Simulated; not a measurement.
Level of theory: DFT PBE, scalar-relativistic, plane waves, PAW. Settings: cutoff 420 eV, Γ-centred meshes spaced at most about 0.3 Å⁻¹, and about 0.25 Å⁻¹ or finer for metals (2π included), Gaussian smearing. Spin is collinear in cells that carry moments; the others ran without spin or lost their moments.

These are static total energies at zero pressure.

Question: Order these relaxed structures of ZrHF3 by energy, lowest first, with the energy over the lowest of them.
1.
(no moments)
```
Zr H F
1.0
     3.56258    0.00000    0.00000
     0.00000    3.56258    0.00000
     0.00000    0.00000    5.62154
Zr H F
1 1 3
Direct
  0.00000 0.00000 0.12293
  0.50000 0.50000 0.24375
  0.50000 0.00000 0.93177
  0.00000 0.50000 0.93177
  0.00000 0.00000 0.45978
```

2.
(parallel moments up to 0.4 μB)
```
Zr H F
1.0
     4.14823    0.00000    0.00000
     0.00000    4.14823    0.00000
     0.00000    0.00000    4.14823
Zr H F
1 1 3
Cartesian
  2.0741 2.0741 2.0741
  0.0000 0.0000 0.0000
  2.0741 2.0741 0.0000
  0.0000 2.0741 2.0741
  2.0741 0.0000 2.0741
```

Answer: 1 (0 meV/atom), 2 (230 meV/atom). Forms: cell 1 P4mm; cell 2 cubic perovskite type, Pm-3m. Counting F or H atoms around Zr (for each partner element, those within 1.25 times its shortest distance or 1.15 times the sum of covalent radii, where it is the nearest in units of that sum or under 1.3; a plus sign parts groups by distance over the sum of covalent radii): cell 1 has Zr 5+4; cell 2 has Zr 6. Both come from invented guesses. The lowest form computed isn't among them: it has space group R3m (No. 160), 13.4 Å³/atom and lies 200 meV/atom below the best shown.

Weakly bound directions are ill-defined at this level, which has no dispersion term (P4mm), and this can change margins and order among such cells. With hydrogen, zero-point motion can shift such differences by 10 meV/atom or more. Another magnetic order may lie lower. Cells relaxed within their symmetry can be saddle points. Some types were kept out of the candidates beforehand, so the set may lack a known form.
